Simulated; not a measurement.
These are results of DFT PBE, scalar-relativistic, plane waves, PAW, and for the lanthanide a 4f-in-core norm-conserving potential, in the program, not measurements. Settings: cutoff 690 eV, Γ-centred meshes spaced at most about 0.3 Å⁻¹, and about 0.25 Å⁻¹ or finer for metals (2π included), Gaussian smearing. No spin polarisation in the final relaxations.

These are static total energies at zero pressure. All come from trial cells, and lower structures may exist.

Question: Order these relaxed structures of SmHg₃O by energy, lowest first, with the energy over the lowest of them.
A.

```cif
data_structure
_symmetry_space_group_name_H-M 'P4/mmm'
_symmetry_Int_Tables_number 123
_cell_length_a 4.3458
_cell_length_b 4.3458
_cell_length_c 9.3876
_cell_angle_alpha 90.000
_cell_angle_beta 90.000
_cell_angle_gamma 90.000
_cell_volume 177.30
loop_
_atom_site_label
_atom_site_type_symbol
_atom_site_symmetry_multiplicity
_atom_site_Wyckoff_symbol
_atom_site_fract_x
_atom_site_fract_y
_atom_site_fract_z
_atom_site_occupancy
Sm1 Sm 1 d 0.50000 0.50000 0.50000 1
Hg1 Hg 1 b 0.00000 0.00000 0.50000 1
Hg2 Hg 2 g 0.00000 0.00000 0.21428 1
O1 O 1 a 0.00000 0.00000 0.00000 1
```

B.

```cif
data_structure
_symmetry_space_group_name_H-M 'P6mm'
_symmetry_Int_Tables_number 183
_cell_length_a 5.1588
_cell_length_b 5.1588
_cell_length_c 7.3986
_cell_angle_alpha 90.000
_cell_angle_beta 90.000
_cell_angle_gamma 120.000
_cell_volume 170.52
loop_
_atom_site_label
_atom_site_type_symbol
_atom_site_symmetry_multiplicity
_atom_site_Wyckoff_symbol
_atom_site_fract_x
_atom_site_fract_y
_atom_site_fract_z
_atom_site_occupancy
Sm1 Sm 1 a 0.00000 0.00000 0.10561 1
Hg1 Hg 1 a 0.00000 0.00000 0.54162 1
Hg2 Hg 2 b 0.33333 0.66667 0.29250 1
O1 O 1 a 0.00000 0.00000 0.83812 1
```

C.

```cif
data_structure
_symmetry_space_group_name_H-M 'Pm-3m'
_symmetry_Int_Tables_number 221
_cell_length_a 4.8926
_cell_length_b 4.8926
_cell_length_c 4.8926
_cell_angle_alpha 90.000
_cell_angle_beta 90.000
_cell_angle_gamma 90.000
_cell_volume 117.12
loop_
_atom_site_label
_atom_site_type_symbol
_atom_site_symmetry_multiplicity
_atom_site_Wyckoff_symbol
_atom_site_fract_x
_atom_site_fract_y
_atom_site_fract_z
_atom_site_occupancy
Sm1 Sm 1 a 0.00000 0.00000 0.00000 1
Hg1 Hg 3 c 0.50000 0.50000 0.00000 1
O1 O 1 b 0.50000 0.50000 0.50000 1
```

Answer: B (0 meV/atom), C (695 meV/atom), A (767 meV/atom). Forms: B P6mm; C antiperovskite type, Pm-3m; A P4/mmm. Counting Hg or Sm atoms around O (for each partner element, those within 1.25 times its shortest distance or 1.15 times the sum of covalent radii, where it is the nearest in units of that sum or under 1.3; a plus sign parts groups by distance over the sum of covalent radii; the shortest distance is added where it exceeds 1.18 times the sum of covalent radii): B has O 1+1; C has O 6 from 2.4 Å; A has O 2.

Spin–orbit coupling, which can matter for Hg, is left out. A magnetic state wasn't ruled out in cells without spin, among them Pm-3m, P4/mmm. Cells relaxed within their symmetry can be saddle points. Some structure types and database cells were kept out of the candidates from the start, so a known form may be missing.

The lanthanide is trivalent by construction, without f bands, f moments or other valences.

Timing: 3 of the runs behind this (PBE cell relaxation; inputs of 5 atoms) took 1.7 to 9.2 min of wall time each, on one thread of Arm Neoverse V2. Launch command: `dft run input.yaml --threads 1 --pin off --max-ram 2560MiB --backend cpu --events-out ev --progress --plain --runs-dir out`. The hosts were shared, so the times are rough. The program was a development build.
